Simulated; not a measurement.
**Calculated quadrupolar parameters for LiNbO3 under strain**

The cell is a COD entry, relaxed with PBE at fixed cell and then changed (z stretched by 2 %, ions relaxed).

```
Li Nb O
1.0
     2.57510    1.48673    4.71421
    -2.57510    1.48673    4.71421
     0.00000   -2.97347    4.71421
Li Nb O
2 2 6
Cartesian
  0.0000 0.0000 3.9274
  0.0000 0.0000 10.9988
  0.0000 0.0000 -0.0589
  0.0000 0.0000 7.0124
  -0.6499 -1.4460 5.5428
  1.5773 0.1602 5.5428
  -0.9273 1.2859 5.5428
  -1.6478 -0.2009 7.8999
  0.6499 1.5274 7.8999
  0.9978 -1.3266 7.8999
```

Atom numbers follow the list; atoms alike are taken as one site, whose name carries the number of the first.

The numbers come from a DFT calculation (PBE, plane waves and PAW, scalar-relativistic, 420 eV cutoff, Γ-centred 7×7×7 k-points, Fermi–Dirac smearing 0.02 eV).

V_zz is the principal component of the electric field gradient with the largest magnitude, η = (V_xx − V_yy)/V_zz and C_Q = eQV_zz/h.

⁷Li: I = 3/2, Q = -40.10 mb; ⁹³Nb: I = 9/2, Q = -320.0 mb; ¹⁷O: I = 5/2, Q = -25.58 mb. Nuclear quadrupole moments: year-2017 set (Pyykkö).

| site | atoms (order as listed) | first shell | V_zz (10²¹ V/m²) | η | C_Q (MHz) |
| --- | --- | --- | --- | --- | --- |
| Li | 1, 2 | 6 O at 2.06–2.26 Å | 0.048 | 0.00 | -0.046 |
| Nb | 3, 4 | 6 O at 1.88–2.16 Å | 2.32 | 0.00 | -17.9 |
| O | 5, 6, 7, 8, 9, 10 | 2 Nb at 1.88–2.16 Å, 2 Li at 2.06–2.26 Å; also 1 Li at 3.31 Å | 2.05 | 0.93 | -1.27 |

An axis of threefold or higher order runs through Li and Nb, so V_zz lies along it and η is zero.

Without spin–orbit coupling (the program notes it for Nb) the gradients can shift by some per cent, and by up to a factor of two, as the program warns.

The relaxation (6 steps) took 28 s of wall time (97 s of CPU time) and 0.64 GiB at its peak, on 4 threads of Intel Xeon Platinum 8259CL CPU @ 2.50GHz (Skylake/Cascade Lake) (x86_64; 16 cores open to the job, memory cap 8.0 GiB, no GPU), a shared host with a load of 0.7 a core.
